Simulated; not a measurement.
All numbers below come from an electronic-structure code, DFT PBE, scalar-relativistic, plane waves, PAW. Several structures of NaAl2O3 from a search were relaxed, and the powder pattern of one of them was computed from 10° to 70° in 2θ (λ = 1.5406 Å).

Cu Kα1 powder pattern (kinematic, no thermal factors).
| 2θ (°) | relative intensity |
| --- | --- |
| 17.37 | 5 |
| 20.73 | 13 |
| 22.83 | 100 |
| 28.83 | 3 |
| 30.14 | 10 |
| 32.43 | 34 |
| 34.99 | 8 |
| 35.15 | 4 |
| 38.14 | 11 |
| 38.87 | 2 |
| 42.19 | 8 |
| 42.33 | 4 |
| 46.58 | 13 |
| 46.64 | 12 |
| 48.57 | 1 |
| 53.86 | 2 |
| 54.99 | 8 |
| 56.53 | 4 |
| 59.24 | 3 |
| 59.61 | 2 |
| 59.72 | 1 |
| 62.65 | 4 |
| 62.96 | 9 |
| 65.35 | 5 |
| 67.60 | 7 |
| 67.90 | 13 |
| 68.04 | 4 |

Question: Which structure gives it?
A. Space group Fmmm (No. 69), orthorhombic, a = 5.926 Å, b = 7.784 Å, c = 10.205 Å. Na is surrounded by 6 O at 2.95–2.96 Å; Al is surrounded by 3 O at 1.70–1.71 Å; O on a site of symmetry 2/m is surrounded by 2 Al at 1.70 Å, 2 Na at 2.95 Å and 4 O at 2.95–2.96 Å; 1 more site not described.
B. Space group Cm (No. 8), monoclinic, a = 5.400 Å, b = 9.352 Å, c = 3.632 Å, β = 90.6°. Na has 6 O at 2.62–2.67 Å; Al is surrounded by 3 O at 1.74 Å; O on a site of symmetry 1 has 2 Al at 1.74 Å and 2 Na at 2.63–2.66 Å; 1 more site not described.
C. Space group P4mm (No. 99), tetragonal, a = 3.486 Å, c = 7.697 Å. Around Na lie 4 O at 2.55 Å; around Al on its first site lie 4 O at 1.90 Å; O on a site of symmetry 4mm is surrounded by 1 Al at 1.69 Å and 4 Na at 2.55 Å; 2 more sites not described.

Answer: A. Its strongest line, at 2θ = 22.83°, has d = λ/(2 sin θ) = 3.892 Å and is the (0 2 0) reflection of the conventional Fmmm cell with a = 5.926 Å, b = 7.784 Å, c = 10.205 Å. The others have their strongest lines at 11.5° (P4mm); 24.5° (Cm). In energy it lies 94 meV/atom above the lowest of those shown.

These are computed cells and needn't be stable.

Time and hardware: 3 of the runs behind this (PBE cell relaxation; inputs of 6 atoms) took 2.2 to 5.4 min of wall time each, on one thread of Arm Neoverse N1. Launch command: `dft run input.yaml --threads 1 --pin off --max-ram 2560MiB --backend cpu --events-out ev --progress --plain --runs-dir out`. The hosts were shared, so the times are rough. The program was a development build.
